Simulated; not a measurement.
# Zr3TiB4: rattling a relaxed structure

It was reached by relaxing an invented guess, and it needn't be the stable form of this composition.

Method: DFT PBE, scalar-relativistic, plane waves, PAW. Settings: cutoff 420 eV, Γ-centred mesh 6×6×10 on the computed 8-atom cell, Gaussian smearing of 0.10 eV; no spin polarisation.

The cell below (8 atoms, space group Cmmm (No. 65)) is relaxed within its symmetry.

```xyz
8
Lattice="3.3966 -4.8144 0.0000 3.3966 4.8144 0.0000 0.0000 0.0000 3.4198" Properties=species:S:1:pos:R:3 pbc="T T T"
Zr    1.6983   -2.4072    0.0000
Zr    3.3966    0.0000    1.7099
Zr    1.6983    2.4072    0.0000
Ti    0.0000    0.0000    1.7099
B     5.1971    0.0000    0.0000
B     3.3966   -2.4842    1.7099
B     1.5961    0.0000    0.0000
B     3.3966    2.4842    1.7099
```

For the test it was strained at random (σ = 1.5 % a component), the atoms were moved at random (σ = 0.10 Å), and all was relaxed again on a coarse 6×4×4 mesh (in the run’s order of axes) with 0.20 eV smearing, with no symmetry imposed.

Question: Is the structure stable against such a distortion?

Answer: It returns, within 1 meV/atom of the unmoved cell on that mesh and with the same symmetry when read at 0.1 Å. So it is stable against the distortions that fit this cell and that this random move excites. Modes that don't fit the cell aren't tested.

Wall time of the runs with 8 atoms in the input, where recorded: PBE single point, 3.4 s; PBE cell relaxation (2 runs), 48 to 54 s each. They ran on one thread of Intel Xeon 6975P-C (Granite Rapids). The times give a sense of scale, and aren't a controlled comparison. The hosts were shared with other jobs. The program was a development build.
